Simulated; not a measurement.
## InP: reading a single point

```yaml
crystal:
  lattice:
    - [-2.94165, 2.97771, 5.89935]
    - [2.97743, -2.95608, 5.90643]
    - [2.94704, 2.95440, 0.01435]
  atoms:
    - { symbol: In, position: [0.05531, 0.99744, 0.96221] }
    - { symbol: In, position: [0.99895, 0.51430, 0.55152] }
    - { symbol: In, position: [0.48378, 0.01064, 0.47191] }
    - { symbol: In, position: [0.52884, 0.49704, 0.98718] }
    - { symbol: P, position: [0.15077, 0.09724, 0.50885] }
    - { symbol: P, position: [0.08931, 0.61999, 0.02820] }
    - { symbol: P, position: [0.62617, 0.11456, 0.98284] }
    - { symbol: P, position: [0.62774, 0.62680, 0.51728] }
```

The numbers come from plane-wave PAW DFT: r2SCAN, no spin polarisation, 500 eV, 3×3×4 (shifted by 0, 0, 0.5 steps) k points, fermi-dirac occupations (width 0.1 eV). Nothing was relaxed.

(1) What is the character of the valence top and the conduction bottom?

(2) Which atom feels the largest force, and which way?

(3) Is the cell too large or too small?

(4) Is it stable against the elements?

(5) Metal or insulator? Give the gap.

Origin: a known structure type with other elements, at an estimated volume, so it need not be a known compound. Caveats: an odd or shifted mesh can miss the band edges, so this level's true gap may be smaller; atoms or cell far from equilibrium.

Cost: 60 s on 1 thread of Arm Neoverse V1, with other jobs on the host, peak memory 0.78 GiB (start from a saved density). The time holds forces, stress, DOS, ELF.

Answers

(1) Within 0.7 eV of the edges, the states project mainly on P p (86 %) below the gap and on In p (35 %), In s (24 %) and P p (18 %) above it.

(2) The largest is on In1: 5.30 eV/Å, components (2.90, 2.21, -3.85). It makes 163° with the line to a nearest neighbour, P5 at 2.21 Å, pointing away from it.

(3) The pressure is 3.8 GPa (compression positive), so with the atoms held at these fractions the cell would first expand; the forces are large, so a full relaxation may end otherwise. The principal stresses -1.9, 3.2, 10.2 GPa differ, so its shape would change too.

(4) -0.09 eV an atom against the elements' usual phases (free molecules for gases, crystals otherwise, with no correction for O₂ or N₂), so it is bound against them; other compounds may still compete. Relaxing would lower it.

(5) The gap on the k mesh is 1.34 eV; the mesh may miss the band edges, so the true gap of this level can be smaller.
